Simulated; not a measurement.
Structure search: one GaSb5P candidate

Level of theory: DFT PBE, scalar-relativistic, plane waves, PAW. Cutoff 420 eV, Gaussian smearing, Γ-centred meshes. Cell and atoms relax first on a coarse mesh, the cell is then made exact in the group found at 0.06 to 0.08 Å, and last on a converged mesh; the steps can't lower the symmetry of their start. No spin polarisation.

The guess for GaSb5P was proposed by analogy with related compounds (P-3m1, No. 164). Its size is a guess.

```
Ga Sb P
1.0
     4.20000    0.00000    0.00000
    -2.10000    3.63731    0.00000
     0.00000    0.00000   23.60000
Ga Sb P
2 10 2
Direct
  0.66667 0.33333 0.96000
  0.33333 0.66667 0.04000
  0.33333 0.66667 0.92600
  0.66667 0.33333 0.07400
  0.66667 0.33333 0.77100
  0.33333 0.66667 0.22900
  0.66667 0.33333 0.31800
  0.00000 0.00000 0.38300
  0.33333 0.66667 0.68200
  0.00000 0.00000 0.61700
  0.33333 0.66667 0.46600
  0.66667 0.33333 0.53400
  0.00000 0.00000 0.82800
  0.00000 0.00000 0.17200
```

Formation energies are uncorrected and refer to the elements' standard structures at the same level. The references include black phosphorus.

**Question.** Where does the relaxation end?

**Answer.** The symmetry stays P-3m1 (No. 164). The volume per atom grows by 9.0 %, from 25.8 to 28.1 Å³. The shortest distance goes from 2.55 Å (Ga–Sb) to 2.72 Å (Ga–Sb). Conventional cell: a = 4.265 Å, c = 24.949 Å. Ga is surrounded by 3 Sb at 2.72 Å, 1 Sb at 2.98 Å and 3 Ga at 3.07 Å; around Sb on its first site lie 3 Ga at 2.72 Å, 1 Ga at 2.98 Å and 3 P at 3.24 Å; around Sb on its second site lie 3 P at 2.74 Å and 3 Sb at 3.39 Å; Sb on its third site has 3 Sb at 2.92 Å and 3 Sb at 3.39 Å; P is surrounded by 3 Sb at 2.74 Å and 3 Sb at 3.24 Å; 2 more sites not described.

```cif
data_structure
_symmetry_space_group_name_H-M 'P-3m1'
_symmetry_Int_Tables_number 164
_cell_length_a 4.2654
_cell_length_b 4.2654
_cell_length_c 24.9486
_cell_angle_alpha 90.000
_cell_angle_beta 90.000
_cell_angle_gamma 120.000
_cell_volume 393.10
loop_
_atom_site_label
_atom_site_type_symbol
_atom_site_symmetry_multiplicity
_atom_site_Wyckoff_symbol
_atom_site_fract_x
_atom_site_fract_y
_atom_site_fract_z
_atom_site_occupancy
Ga1 Ga 2 d 0.66667 0.33333 0.96334 1
Sb1 Sb 2 d 0.33333 0.66667 0.91732 1
Sb2 Sb 2 d 0.66667 0.33333 0.78446 1
Sb3 Sb 2 d 0.66667 0.33333 0.30885 1
Sb4 Sb 2 c 0.00000 0.00000 0.37199 1
Sb5 Sb 2 d 0.33333 0.66667 0.46844 1
P1 P 2 c 0.00000 0.00000 0.83292 1
```

**Question.** How does it come out in energy, and is it a metal?

**Answer.** The formation energy is +0.07 eV/atom and the gap on the 12×12×2 mesh of the 14-atom cell is 0 eV (a metal).

A positive value: parting into the elements would lower its energy.

The last run used Gaussian smearing of 0.10 eV. No dispersion correction is applied, so the spacing and binding between layers, chains or molecules are poorly described. These runs have no spin–orbit coupling, which can matter for Sb. The reference form of P is held partly by dispersion forces, which this level lacks. Symmetry constrained the relaxation, so the result can be a saddle point. Another cell of the same search, in P-3m1, lies 81 meV/atom lower, so this cell isn't the stable form at this level.

Time and hardware: 3 of the runs behind this (PBE cell relaxation; inputs of 14 atoms) needed 1.9 to 20 min of wall time each, on one thread of Arm Neoverse V2. Launch command: `dft run input.yaml --threads 1 --pin off --max-ram 2560MiB --backend cpu --events-out ev --progress --plain --runs-dir out`. The hosts were shared, so the times are rough. The program was a development build.
